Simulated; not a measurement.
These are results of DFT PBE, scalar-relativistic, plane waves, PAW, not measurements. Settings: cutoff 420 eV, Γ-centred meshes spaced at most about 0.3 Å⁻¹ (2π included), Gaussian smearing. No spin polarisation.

Each guess is relaxed in cell and atoms at zero pressure, on a coarse mesh first where it starts far from rest and then on a converged one. The steps can't lower the symmetry of the start, but it can rise. Energies are static (0 K, no zero-point motion).

Two unrelaxed guesses for PbS:

A.

```yaml
crystal:
  lattice:
    - [-1.74108, 1.74108, 5.89155]
    - [1.74108, -1.74108, 5.89155]
    - [1.74108, 1.74108, -5.89155]
  atoms:
    - { symbol: Pb, position: [0.54200, 0.54200, 0.00000] }
    - { symbol: Pb, position: [0.29200, 0.79200, 0.50000] }
    - { symbol: S, position: [0.95800, 0.95800, 0.00000] }
    - { symbol: S, position: [0.70800, 0.20800, 0.50000] }
```

B.

```yaml
crystal:
  lattice:
    - [3.55098, 0.00000, 0.00000]
    - [-1.77549, 3.07524, 0.00000]
    - [0.00000, 0.00000, 6.66606]
  atoms:
    - { symbol: Pb, position: [0.66667, 0.33333, 0.75000] }
    - { symbol: Pb, position: [0.33333, 0.66667, 0.25000] }
    - { symbol: S, position: [0.00000, 0.00000, 0.00000] }
    - { symbol: S, position: [0.00000, 0.00000, 0.50000] }
```

Question: Which guess leads to the lower structure, and by how much?

Answer: B ends lower, by 47 meV/atom. A: I4_1md at 17.9 Å³/atom → I4_1md at 27.2 Å³/atom; B: P6_3/mmc at 18.2 Å³/atom → P6_3/mmc (anti-nickel arsenide type) at 27.1 Å³/atom. Counting S atoms around Pb (those within 1.25 times the shortest such distance or 1.15 times the sum of covalent radii; the shortest distance is added where it is long for a bond), the end of A and the end of B both have Pb 6 from 3.0 Å. End of A. Conventional cell: a = 3.868 Å, c = 14.561 Å. Pb is surrounded by 6 S at 2.99–3.10 Å; S is surrounded by 6 Pb at 2.99–3.10 Å. End of B. Conventional cell: a = 4.129 Å, c = 7.356 Å. Pb has 6 S at 3.01 Å; around S lie 6 Pb at 3.01 Å.

Ends held by symmetry can be saddle points. Neither end is the lowest form computed: that has the rock salt type, space group Fm-3m (No. 225), is reached from a measured cell (COD) and lies 82 meV/atom below the better end. These runs have no spin–orbit coupling, which can matter for Pb. Some types were kept out of the candidates beforehand, so the set may lack a known form.
